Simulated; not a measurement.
H started midway between two neighbours in zincblende MgSe, 65 atoms, charge −1

All numbers come from an electronic-structure code (PAW, plane waves, no spin–orbit coupling) at the single k point (¼, ¼, ¼) without its symmetry partners. The atoms were relaxed with PBEsol in a fixed cell; other functionals are single points on those atoms unless said otherwise. The valence top and gap of the host come from its small cell on a dense mesh, with the band extrema sought between the mesh points, lined up by the mean potential, HSE06 (atoms relaxed with HSE06) gap 3.64 eV. The charge correction uses an assumed dielectric constant of 8.

Cell: a = 11.874 Å, b = 11.874 Å, c = 11.874 Å, α = 90.00°, β = 90.00°, γ = 90.00°.

Nearest atoms after relaxation, from the placed atom (for vacancies from the middle of the vacant sites): Mg at 2.16 Å, Mg at 2.19 Å, Mg at 2.19 Å, Mg at 2.20 Å, Se at 3.10 Å, Se at 3.10 Å, Se at 3.10 Å, Se at 3.10 Å.

Chemical potentials μ are those of reference phases of the elements at zero temperature by the same functional (the usual solids, diamond for C, grey Sn, and the molecules H2, N2, O2, F2, Cl2, Br2 and S8).

```
                      functional  E(defect) − E(host) − Σ nμ + q·E_VBM (eV)  monopole (eV)  alignment (eV)  formation energy at E_F = VBM (eV)  moment (μB)             wall time, shared host
HSE06 (atoms relaxed with HSE06)                                       3.36           0.22           -0.06                                3.52  0 (no spin)  37 s on NVIDIA GB200 (relaxation)
```

**Question.** How does the monopole term follow by hand for this cubic cell?

**Answer.** q²·α·e²/(4πε₀)/(2εL) with the Madelung constant α = 2.837 and e²/4πε₀ = 14.40 eV·Å: 1 × 2.837 × 14.40 / (2 × 8 × 11.874) = 0.22 eV.

HSE06 (atoms relaxed with HSE06) one-electron levels near the gap (the ten most localised at most), from the host's valence top, not corrected for the charge's images:

| level (eV) | spin | filling | atoms sharing it | element of the atom with most weight |
| --- | --- | --- | --- | --- |
| -0.29 | both | 2.00 | 9.7 | Se |
| -0.23 | both | 2.00 | 29.7 | spread |
| -0.20 | both | 2.00 | 28.0 | spread |
| -0.20 | both | 2.00 | 28.1 | spread |
| -0.04 | both | 2.00 | 19.6 | spread |
| -0.04 | both | 2.00 | 20.1 | spread |
| 0.26 | both | 2.00 | 7.2 | H |

All elements are taken at their own reference at once; growth conditions shift these energies, within the limits that competing phases set.

One k point and a cell of this size can leave errors of several tenths of an eV in such numbers.
